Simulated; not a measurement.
**Cu2CdGeSe4 (stannite): the band gap by level of theory**

All numbers come from a plane-wave code. All values are calculated for a non-magnetic cell, which may be hypothetical.

Structure: Cu2CdGeSe4 in the stannite structure, at its r2SCAN minimum. It is tetragonal, I-42m (No. 121); a = 5.772 Å, c = 11.092 Å in the conventional setting, 23.10 Å³ an atom. Cu has 4 Se at 2.41 Å; Cd has 4 Se at 2.66 Å; Ge has 4 Se at 2.41 Å; Se has 1 Ge at 2.41 Å and 2 Cu at 2.41 Å and 1 Cd at 2.66 Å.

```xyz
8
Lattice="-2.8859 2.8859 5.5460 2.8859 -2.8859 5.5460 2.8859 2.8859 -5.5460" Properties=species:S:1:pos:R:3 pbc="T T T"
Cu    0.0000    2.8859    2.7730
Cu    2.8859    0.0000    2.7730
Cd    0.0000    0.0000    0.0000
Ge    0.0000    0.0000    5.5460
Se    1.3312    1.3312    7.0462
Se    1.3312   -1.3312    4.0458
Se   -1.3312    1.3312    4.0458
Se    1.5547    1.5547    1.5002
```

Band edges at fixed r2SCAN geometry:

| level | k mesh | gap (eV) | kind | edges | least direct gap (eV) | rough cost |
| --- | --- | --- | --- | --- | --- | --- |
| LDA | 6×6×6 | 0 | – | – | – | 70 core-seconds |
| PBE | 6×6×6 | 0 | – | – | – | 2.1 core-minutes |
| r2SCAN | 6×6×6 | 0.16 | direct | Γ | 0.16 | 2.3 core-minutes |
| HSE06 | 4×4×4 | 0.85 | direct | Γ | 0.85 | 21 core-minutes |
| PBE0 | 4×4×4 | 1.45 | direct | Γ | 1.45 | 22 core-minutes |

LDA, PBE, r2SCAN, HSE06: smearing of 0.02 eV; the others have fixed occupations.
Wave cutoffs: 420 eV, 500 eV (r2SCAN).
Costs come from shared machines and give only the order; PBE's includes the band path. The runs had 4 threads of Arm Neoverse V1 (shared host).

With HSE06 the gap is 0.85 eV and direct, at Γ. With r2SCAN, at Γ the top three valence levels group as 2+1 from the top, spread over 3 meV.

The levels disagree on the kind of gap: direct with r2SCAN, HSE06, PBE0; zero gap with LDA, PBE.

The runs are scalar-relativistic, without spin-orbit coupling.

The splittings at Γ are without spin-orbit coupling, which regroups them where it is of like size or larger.
